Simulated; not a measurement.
An input:

```yaml
crystal:
  lattice:
    - [0.0, 3.095390444, 3.095390444]
    - [3.095390444, 0.0, 3.095390444]
    - [3.095390444, 3.095390444, 0.0]
  atoms:
    - { symbol: Zr, position: [0.125, 0.125, 0.125] }
    - { symbol: Zr, position: [0.875, 0.875, 0.875] }
hamiltonian:
  xc: r2scan
  pseudopotentials:
    kind: paw
    paw:
      Zr: "pseudopotentials/Zr.paw"
basis:
  ecutwfc: 500
  fft_grid_basis: typed
kpoints:
  mp_grid: { grid: [14, 14, 14], shift: [0, 0, 0] }
magnetization:
  spin_polarized: false
scf:
  occupations: { method: fermi_dirac, width: 0.1 }
```

Output

```
Engine: dft, x86_64-unknown-linux-gnu
Pseudopotentials: kind: paw
Pseudopotential: Zr, paw, valence charge 12, recommended cutoff 500 eV (meta_gga) 
Functional definition: r2SCAN
  parameter k0 = 0.174
  parameter k1 = 0.065
  parameter a1 = 4.9479
  exchange = r2scan_x(k0 = k0, k1 = k1, a1 = a1)
  correlation = r2scan_c
Crystal: 2 atoms, lattice volume = 59.317 Å³
Basis set: ecut = 500 eV, 1459 PW (Γ), exchange–correlation on 128×128×128 points (64 copies of the dense FFT grid, shifted against one another)
Bands: 16, of which v1, the nominal top of the filled ones, is band 12 counted from 1 (11 counted from 0)
Symmetry: 48 space group operations
Space group: Fd-3m (ITA 227), of the structure as read, at distance tolerance 3.9e-5 Å
k-points: 104 of 2744
Non-local potential: Zr, projectors of the file, l = 0: 3, l = 1: 2, l = 2: 2, l = 3: 2
PAW form: soft (Blöchl's): semilocal exchange-correlation on the pseudo side does not see the compensation charge
PAW frozen core: Zr, regenerated for the run's functional (the file was generated under x = pbe(κ = 0.804, μ = 0.2195149727645171), c = pbe(β = 0.06672455060314922))
PAW one-centre angular grid: Zr, 590 points (default); XC on 160 Gauss nodes
Initial density: superposition of atomic densities (neutral atoms: chi_scale 0, normalization atom), corrected by the library's trained network
Initial wavefunctions: pseudopotential atomic-orbital guess
Functional: x = r2scan, c = r2scan; τ floored in thin density (d = 2e-4 eV/Å³)
SCF iter   1: F=—  HF=-8384.900078 eV  |F-HF|=—  |Δ(HF+E_count)|=         —  Δρ=1.15e-2  dr2=7.77e-2  dr2_τ=1.82e-2  ethr=1.77e-3  ⟨swp⟩=4.7  Hψ=7210  notcnv=0
SCF iter   2: F=—  HF=-8384.935236 eV  |F-HF|=—  |Δ(HF+E_count)|=   3.52e-2  Δρ=6.66e-3  dr2=2.42e-2  dr2_τ=9.16e-4  ethr=3.24e-4  ⟨swp⟩=2.9  Hψ=4051  notcnv=0
SCF iter   3: F=—  HF=-8384.949572 eV  |F-HF|=—  |Δ(HF+E_count)|=   1.43e-2  Δρ=1.94e-3  dr2=3.42e-3  dr2_τ=1.32e-4  ethr=1.01e-4  ⟨swp⟩=2.3  Hψ=2546  notcnv=0
SCF iter   4: F=—  HF=-8384.949982 eV  |F-HF|=—  |Δ(HF+E_count)|=   4.11e-4  Δρ=5.17e-4  dr2=1.05e-4  dr2_τ=1.33e-5  ethr=1.43e-5  ⟨swp⟩=2.3  Hψ=2930  notcnv=0
SCF iter   5: F=—  HF=-8384.950066 eV  |F-HF|=—  |Δ(HF+E_count)|=   8.33e-5  Δρ=1.23e-4  dr2=1.32e-5  dr2_τ=5.68e-7  ethr=4.39e-7  ⟨swp⟩=2.7  Hψ=3203  notcnv=0
SCF iter   6: F=—  HF=-8384.950089 eV  |F-HF|=—  |Δ(HF+E_count)|=   2.33e-5  Δρ=5.27e-5  dr2=1.02e-6  dr2_τ=1.69e-7  ethr=5.51e-8  ⟨swp⟩=3.0  Hψ=3402  notcnv=0
SCF iter   7: F=-8384.950092 eV  HF=-8384.950092 eV  |F-HF|=1.15e-7  |Δ(HF+E_count)|=   2.96e-6  Δρ=1.02e-5  dr2=7.02e-8  dr2_τ=4.38e-9  ethr=4.17e-10  ⟨swp⟩=1.6  Hψ=5231  notcnv=0
SCF 1 converged in 7 iterations: F = -8384.950092 eV  dr2 = 7.02e-8
SCF converged after 7 iterations
Free energy (F): -8384.950092 eV
Harris-Foulkes:  -8384.950092 eV  (|F-HF|=1.15e-7)
Internal energy: -8384.806175 eV  (E = F + TS)
E sigma→0 (E₀):  -8384.878134 eV
Entropy (-TS):   -0.143917 eV (-71.959 meV/atom)
Fermi energy:    9.996900 eV
--- Per-component energies (eV) ---
  E_band       = -305.678236
  E_kinetic    = 665.926912
  E_local      = -1741.955779  (includes V_loc(G=0)·N_el)
  E_nonlocal   = 167.518544
  E_hartree    = 580.345076
  E_xc         = -307.725621
  E_vxc        = -418.378956  (∫ρ·V_xc dr)
  E_paw        = -5944.324051  (= ΣΔE_a)
  E_vpaw       = -165.156224  (= ΣTr[D̂ρ^β])
  E_aug_tail   = 0.000019  (compensation charges beyond the density's cutoff)
  E_vtau       = 25.668086  (kinetic-family band-sum trace: ∫τ·v_τ [+ j·A + Jᵃ·Aᵃ] dr)
  E_ewald      = -1804.261793
  E_core_change = -0.329483  (= ΣΔE_core)
  E_smearing   = -0.143917  (= −TS)
  E_closure    = 0.000000  (closes the sum)
  Σ components = -8384.950092   (vs F -8384.950092, Δ=0.00e0)
```

Command:

```sh
dft run input.yaml --threads 1 --pin off --max-ram 3584MiB --backend cpu --events-out ev --progress --plain --runs-dir out
```

On 1 thread of Intel(R) Xeon(R) Platinum 8259CL CPU @ 2.50GHz (Skylake/Cascade Lake) (shared host) this took about 13 s of wall time and 13 s of CPU time.
